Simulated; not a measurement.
An input:

```yaml
crystal:
  lattice:
    - [0.0, 2.4848462745, 2.4848462745]
    - [2.4848462745, 0.0, 2.4848462745]
    - [2.4848462745, 2.4848462745, 0.0]
  atoms:
    - { symbol: Ni, position: [0.125, 0.125, 0.125] }
    - { symbol: Ni, position: [0.875, 0.875, 0.875] }
hamiltonian:
  xc: blyp
  pseudopotentials:
    kind: paw
    paw:
      Ni: "pseudopotentials/Ni.paw"
basis:
  ecutwfc: 420
  fft_grid_basis: typed
kpoints:
  mp_grid: { grid: [12, 12, 12], shift: [0, 0, 0] }
magnetization:
  spin_polarized: false
scf:
  occupations: { method: fermi_dirac, width: 0.1 }
  lower_state_search: "off"
output:
  stress: true
  write_density: true
  write_potential: true
  elf: true
  volumetric_format: npy
```

and its output:

```
Engine: dft, x86_64-unknown-linux-gnu
Pseudopotentials: kind: paw
Pseudopotential: Ni, paw, valence charge 18, recommended cutoff 420 eV (normal) 
Functional definition: BLYP
  parameter beta = 0.0042
  parameter a = 0.04918
  parameter b = 0.132
  parameter c = 0.2533
  parameter d = 0.349
  exchange = b88_x(beta = beta)
  correlation = lyp_c(a = a, b = b, c = c, d = d)
Crystal: 2 atoms, lattice volume = 30.685 Å³
Basis set: ecut = 420 eV, 609 PW (Γ), exchange–correlation on 48×48×48 points (8 copies of the dense FFT grid, shifted against one another)
Bands: 22, of which v1, the nominal top of the filled ones, is band 18 counted from 1 (17 counted from 0)
Symmetry: 48 space group operations
Space group: Fd-3m (ITA 227), of the structure as read, at distance tolerance 3.1e-5 Å
k-points: 72 of 1728
Non-local potential: Ni, projectors of the file, l = 0: 3, l = 1: 2, l = 2: 3, l = 3: 1
PAW form: soft (Blöchl's): semilocal exchange-correlation on the pseudo side does not see the compensation charge
PAW frozen core: Ni, regenerated for the run's functional, and the local potential with it (the file was generated under x = pbe(κ = 0.804, μ = 0.2195149727645171), c = pbe(β = 0.06672455060314922))
PAW one-centre angular grid: Ni, 590 points (default); XC on 64 Gauss nodes
Initial density: superposition of atomic densities (neutral atoms: chi_scale 0, normalization atom), corrected by the library's trained network
Initial wavefunctions: pseudopotential atomic-orbital guess
Functional: x = b88, c = lyp
SCF iter   1: F=—  HF=-11694.643558 eV  |F-HF|=—  |Δ(HF+E_count)|=         —  Δρ=2.65e-2  dr2=1.65e-1  ethr=1.77e-3  ⟨swp⟩=5.7  Hψ=6095  notcnv=0
SCF iter   2: F=—  HF=-11694.653089 eV  |F-HF|=—  |Δ(HF+E_count)|=   9.53e-3  Δρ=3.77e-2  dr2=2.20e-1  ethr=4.59e-4  ⟨swp⟩=2.0  Hψ=3122  notcnv=0
SCF iter   3: F=—  HF=-11694.617089 eV  |F-HF|=—  |Δ(HF+E_count)|=   3.60e-2  Δρ=6.00e-3  dr2=4.58e-3  ethr=4.59e-4  ⟨swp⟩=2.0  Hψ=2543  notcnv=0
SCF iter   4: F=—  HF=-11694.617075 eV  |F-HF|=—  |Δ(HF+E_count)|=   1.34e-5  Δρ=1.18e-3  dr2=2.14e-4  ethr=1.27e-5  ⟨swp⟩=2.4  Hψ=2952  notcnv=0
SCF iter   5: F=—  HF=-11694.617085 eV  |F-HF|=—  |Δ(HF+E_count)|=   9.53e-6  Δρ=2.30e-5  dr2=1.22e-7  ethr=5.95e-7  ⟨swp⟩=2.2  Hψ=2351  notcnv=0
SCF iter   6: F=—  HF=-11694.617101 eV  |F-HF|=—  |Δ(HF+E_count)|=   1.61e-5  Δρ=4.96e-6  dr2=3.44e-9  ethr=2.78e-10  ⟨swp⟩=9.9  Hψ=13237  notcnv=0
SCF iter   7: F=-11694.617101 eV  HF=-11694.617101 eV  |F-HF|=3.98e-10  |Δ(HF+E_count)|=   1.69e-8  Δρ=1.48e-6  dr2=3.51e-10  ethr=9.56e-12  ⟨swp⟩=5.0  Hψ=8909  notcnv=0
SCF 1 converged in 7 iterations: F = -11694.617101 eV  dr2 = 3.51e-10
SCF converged after 7 iterations
Free energy (F): -11694.617101 eV
Harris-Foulkes:  -11694.617101 eV  (|F-HF|=3.98e-10)
Internal energy: -11694.415145 eV  (E = F + TS)
E sigma→0 (E₀):  -11694.516123 eV
Entropy (-TS):   -0.201956 eV (-100.978 meV/atom)
Fermi energy:    11.943735 eV
--- Per-component energies (eV) ---
  E_band       = -785.613729
  E_kinetic    = 567.621652
  E_local      = -8691.574744  (includes V_loc(G=0)·N_el)
  E_nonlocal   = 1268.019026
  E_hartree    = 3669.672037
  E_xc         = -164.917428
  E_vxc        = -211.876260  (∫ρ·V_xc dr)
  E_paw        = -3286.185674  (= ΣΔE_a)
  E_vpaw       = -1057.146145  (= ΣTr[D̂ρ^β])
  E_aug_tail   = 0.000862  (compensation charges beyond the density's cutoff)
  E_ewald      = -5057.058551
  E_core_change = 0.007674  (= ΣΔE_core)
  E_smearing   = -0.201956  (= −TS)
  E_closure    = -0.000000  (closes the sum)
  Σ components = -11694.617101   (vs F -11694.617101, Δ=0.00e0)
--- Stress (GPa, compression-positive) ---
       13.486010       0.000000      -0.000000
        0.000000      13.486010       0.000000
        0.000000      -0.000000      13.486010
  P = ⅓ Tr σ = 13.4860 GPa (134.860 kbar)
--- Band table (eV; the first three rows and the last of 72) ---
  k-point 0: bands = ["-91.0737", "-90.9396", "-51.6493", "-51.6493", "-51.6493", "-51.3824", "-51.3824", "-51.3824", "5.2014", "9.0488", "9.0488", "9.1435", "9.1435", "9.1435", "10.7394", "10.7394", "10.7394", "11.8519", "11.8519", "24.5424", "24.5424", "24.5424"]
  k-point 1: bands = ["-91.0720", "-90.9413", "-51.6513", "-51.6513", "-51.6486", "-51.3834", "-51.3805", "-51.3805", "5.3326", "8.9671", "8.9671", "9.1488", "9.2530", "9.2530", "10.6936", "10.7331", "10.7331", "11.8521", "11.8521", "22.3155", "23.7179", "23.7179"]
  k-point 2: bands = ["-91.0670", "-90.9462", "-51.6564", "-51.6564", "-51.6464", "-51.3863", "-51.3754", "-51.3754", "5.7185", "8.8994", "8.8994", "9.1696", "9.3853", "9.3853", "10.5665", "10.7333", "10.7333", "11.8481", "11.8481", "19.8035", "22.8391", "22.8391"]
  k-point 71: bands = ["-91.0066", "-91.0066", "-51.7031", "-51.7031", "-51.5173", "-51.5173", "-51.3304", "-51.3304", "8.5339", "8.5339", "9.3549", "9.3549", "9.9357", "9.9357", "10.2637", "10.2637", "12.0270", "12.0270", "13.8590", "13.8590", "15.0063", "15.0063"]
```

The BLYP equation of state behind this (2 atoms in its input) took 3.9 s of wall time on 2 threads of AMD EPYC 7R43 (Zen 3). The host was shared, and the program was a development build.
